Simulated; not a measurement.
The calculation used DFT PBE, scalar-relativistic, plane waves, PAW. All cells share a 420 eV cutoff and Γ-centred k meshes spaced at most about 0.3 Å⁻¹ (about 0.25 or finer for metals, 2π included). No spin polarisation in the final relaxations.

These are static total energies at zero pressure.

Two forms of MgZr₂N were relaxed alike.

A.

Space group R-3m:H (No. 166). a = 5.389 Å, b = 5.389 Å, c = 10.468 Å, α = 90.00°, β = 90.00°, γ = 120.00°
```tsv
atom	site	symmetry	x	y	z
Mg	3b	-3m	0.3333	0.6667	0.1667
Zr	6c	3m	0.3333	0.6667	0.4804
N	3a	-3m	0.0000	0.0000	0.0000
```

B.

Space group P6/mmm (No. 191). a = 4.550 Å, b = 4.550 Å, c = 3.941 Å, α = 90.00°, β = 90.00°, γ = 120.00°
```tsv
atom	site	symmetry	x	y	z
Mg	1b	6/mmm	0.0000	0.0000	0.5000
Zr	2c	-6m2	0.3333	0.6667	0.0000
N	1a	6/mmm	0.0000	0.0000	0.0000
```

Question: Which is lower in energy, and by how much?

Answer: A is lower, by 164 meV/atom. A has space group R-3m (No. 166), 21.9 Å³/atom and no gap on its mesh; B has space group P6/mmm (No. 191), 17.7 Å³/atom and no gap. Counting Mg or Zr atoms around N (for each partner element, those within 1.25 times its shortest distance or 1.15 times the sum of covalent radii, where it is the nearest in units of that sum or under 1.3; a plus sign parts groups by distance over the sum of covalent radii), A has N 2 and B has N 2+6. The lower one is the more open, so pressure narrows the difference. Even the lower one lies +0.24 eV/atom against the reference forms of the elements (uncorrected), so neither is stable at this level. Both come from invented guesses. A third cell relaxed alike, in P-3m1, lies 1.09 eV/atom below the lower of the two.

Cells relaxed within their symmetry can be saddle points.

Time and hardware: 3 of the runs behind this (PBE cell relaxation; inputs of 4 atoms) needed 70 s to 1.7 min of wall time each, on one thread of Arm Neoverse V1. Launch command: `dft run input.yaml --threads 1 --pin off --max-ram 2560MiB --backend cpu --events-out ev --progress --plain --runs-dir out`. The hosts were shared with other jobs. The program was a development build.
